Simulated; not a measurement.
## LuAu: from λ and ω_log to T_c — the program, plane waves and PAW

Space group Pm-3m (No. 221), 2 atoms in the cell of the first input below: a = 3.478 Å, b = 3.478 Å, c = 3.478 Å, α = 90.00°, β = 90.00°, γ = 90.00°.

The cell was built from a prototype of a structure type listed for this compound, relaxed without spin–orbit coupling to zero pressure (pressure 0.0 GPa with this functional, without spin–orbit coupling). Functional: PBEsol.

Input:

```yaml
crystal:
  lattice:
    - [3.4778895213, 0.0, 0.0]
    - [0.0, 3.4778895213, 0.0]
    - [0.0, 0.0, 3.4778895213]
  atoms:
    - { symbol: Lu, position: [0.0, 0.0, 0.0] }
    - { symbol: Au, position: [0.5, 0.5, 0.5] }
basis:
  ecutwfc: 420
  ecutrho_ratio: 4
kpoints:
  mp_grid: { grid: [10, 10, 10] }
hamiltonian:
  xc: pbesol
scf:
  occupations: { method: methfessel_paxton, width: 0.2 }
output: {}
phonons:
  supercell: [2, 2, 2]
  qpath:
    path:
      - [[0.0, 0.0, 0.0], [0.0, 0.5, 0.0], [0.5, 0.5, 0.0], [0.0, 0.0, 0.0], [0.5, 0.5, 0.5], [0.0, 0.5, 0.0]]
      - [[0.5, 0.5, 0.5], [0.5, 0.5, 0.0]]
    npoints: 6
  electrical_resistivity: { mesh: [20, 20, 20], temperatures: [50, 100, 200, 300, 500] }
  superconductivity: { mesh: [20, 20, 20], eliashberg_equations: false }
```

```bash
dft run input.yaml --threads 8 --pin off --max-ram 15360MiB --backend cpu --events-out ev --progress --plain --runs-dir out
```

Time: 38 s on 8 threads of AMD EPYC 9R45 96-Core Processor (Zen 5), with other jobs on the host, peak memory 3.4 GiB.

On the finest mesh λ = 0.4371, ω_log = 6.808 meV, N(E_F) = 0.472 states per eV, spin and cell. λ by mesh: 20×20×20 0.437, 10×10×10 0.450, 5×5×5 0.321.

What T_c does McMillan's formula in the Allen–Dynes form give for μ* = 0.10?

T_c = (ω_log/1.2) exp[−1.04(1+λ)/(λ − μ*(1+0.62λ))] = (79.00 K/1.2) × exp(−1.4946/0.3100) = 0.53 K. λ still moved by 3 % between the two finest meshes, so T_c isn't settled to the digits shown. By mesh, finest first, the same formula gives 0.53, 0.60, 0.07 K.

```
  μ*  McMillan (K)  Allen–Dynes with strong-coupling factors (K)
0.08          0.76                                          0.78
0.10          0.53                                          0.54
0.12          0.34                                          0.35
0.13          0.27                                          0.27
0.14          0.21                                          0.21
0.16          0.11                                          0.11
0.20          0.02                                          0.02
```

Caveats: no spin-orbit coupling, which matters for these elements; small supercell, couplings not converged in it; with so small a supercell and a typed μ*, T_c can miss a measured one by a factor of two or more; λ is not converged in the mesh, and T_c depends on it steeply.
